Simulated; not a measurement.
An input:

```yaml
crystal:
  lattice:
    - [5.282457485, 0.0, 0.0]
    - [0.0, 5.282457485, 0.0]
    - [0.0, 0.0, 5.282457485]
  atoms:
    - { symbol: Ag, position: [0.0, 1.0, 1.0] }
    - { symbol: Ag, position: [0.5, 0.5, 0.5] }
    - { symbol: Ag, position: [0.25, 0.0, 0.5] }
    - { symbol: Ag, position: [0.75, 0.0, 0.5] }
    - { symbol: Ag, position: [0.5, 0.25, 1.0] }
    - { symbol: Ag, position: [0.5, 0.75, 1.0] }
    - { symbol: Ag, position: [1.0, 0.5, 0.25] }
    - { symbol: Ag, position: [1.0, 0.5, 0.75] }
hamiltonian:
  xc: pbe
  pseudopotentials:
    kind: paw
    paw:
      Ag: "pseudopotentials/Ag.paw"
basis:
  ecutwfc: 420
  fft_grid_basis: typed
kpoints:
  mp_grid: { grid: [7, 7, 7], shift: [0, 0, 0] }
magnetization:
  spin_polarized: false
scf:
  occupations: { method: fermi_dirac, width: 0.1 }
```

Output

```
Engine: dft, x86_64-unknown-linux-gnu
Pseudopotentials: kind: paw
Pseudopotential: Ag, paw, valence charge 19, recommended cutoff 420 eV (normal) 
Functional definition: PBE
  parameter kappa = 0.804
  parameter beta = 0.06672455060314922
  exchange = pbe_x(kappa = kappa, mu = beta*pi^2/3)
  correlation = pbe_c(beta = beta)
Crystal: 8 atoms, lattice volume = 147.404 Å³
Basis set: ecut = 420 eV, 2897 PW (Γ)
Bands: 85, of which v1, the nominal top of the filled ones, is band 76 counted from 1 (75 counted from 0)
Symmetry: 48 space group operations
Space group: Pm-3n (ITA 223), of the structure as read, at distance tolerance 5.3e-5 Å
k-points: 20 of 343
Non-local potential: Ag, projectors of the file, l = 0: 3, l = 1: 2, l = 2: 2, l = 3: 1
PAW form: soft (Blöchl's): semilocal exchange-correlation on the pseudo side does not see the compensation charge
PAW one-centre angular grid: Ag, 590 points (default); XC on 64 Gauss nodes
Initial density: superposition of atomic densities (neutral atoms: chi_scale 0, normalization atom), corrected by the library's trained network
Initial wavefunctions: pseudopotential atomic-orbital guess
Functional: x = pbe(κ = 0.804, μ = 0.2195149727645171), c = pbe(β = 0.06672455060314922)
SCF iter   1: F=—  HF=-60723.749278 eV  |F-HF|=—  |Δ(HF+E_count)|=         —  Δρ=9.47e-4  dr2=7.02e-4  ethr=1.77e-3  ⟨swp⟩=4.4  Hψ=5007  notcnv=0  defer=10
SCF iter   2: F=—  HF=-60723.752737 eV  |F-HF|=—  |Δ(HF+E_count)|=   3.46e-3  Δρ=5.54e-4  dr2=2.38e-4  ethr=4.62e-7  ⟨swp⟩=3.0  Hψ=3755  notcnv=0  defer=13
SCF iter   3: F=—  HF=-60723.752930 eV  |F-HF|=—  |Δ(HF+E_count)|=   1.93e-4  Δρ=1.40e-4  dr2=3.20e-5  ethr=1.56e-7  ⟨swp⟩=2.0  Hψ=2550  notcnv=0  defer=13
SCF iter   4: F=—  HF=-60723.752936 eV  |F-HF|=—  |Δ(HF+E_count)|=   6.08e-6  Δρ=4.32e-5  dr2=1.22e-6  ethr=2.10e-8  ⟨swp⟩=2.0  Hψ=2551  notcnv=0  defer=13
SCF iter   5: F=—  HF=-60723.752937 eV  |F-HF|=—  |Δ(HF+E_count)|=   1.28e-6  Δρ=1.14e-5  dr2=1.98e-7  ethr=8.05e-10  ⟨swp⟩=2.0  Hψ=2548  notcnv=0  defer=13
SCF iter   6: F=-60723.752937 eV  HF=-60723.752937 eV  |F-HF|=3.98e-9  |Δ(HF+E_count)|=   2.95e-8  Δρ=3.09e-6  dr2=1.41e-8  ethr=6.58e-11  ⟨swp⟩=2.0  Hψ=3302  notcnv=0
SCF 1 converged in 6 iterations: F = -60723.752937 eV  dr2 = 1.41e-8
SCF converged after 6 iterations
Free energy (F): -60723.752937 eV
Harris-Foulkes:  -60723.752937 eV  (|F-HF|=3.98e-9)
Internal energy: -60723.695163 eV  (E = F + TS)
E sigma→0 (E₀):  -60723.724050 eV
Entropy (-TS):   -0.057775 eV (-7.222 meV/atom)
Fermi energy:    15.761698 eV
--- Per-component energies (eV) ---
  E_band       = -2097.527513
  E_kinetic    = 4216.136411
  E_local      = -18617.214907  (includes V_loc(G=0)·N_el)
  E_nonlocal   = 641.937014
  E_hartree    = 8416.291917
  E_xc         = -1476.545389
  E_vxc        = -1875.815687  (∫ρ·V_xc dr)
  E_paw        = -31217.897959  (= ΣΔE_a)
  E_vpaw       = -3295.160971  (= ΣTr[D̂ρ^β])
  E_aug_tail   = 0.002595  (compensation charges beyond the density's cutoff)
  E_ewald      = -22686.404844
  E_smearing   = -0.057775  (= −TS)
  E_closure    = -0.000000  (closes the sum)
  Σ components = -60723.752937   (vs F -60723.752937, Δ=0.00e0)
```

The run behind this (8 atoms in its input) took 7.3 s on 2 threads (processor not recorded). The program was a development build.
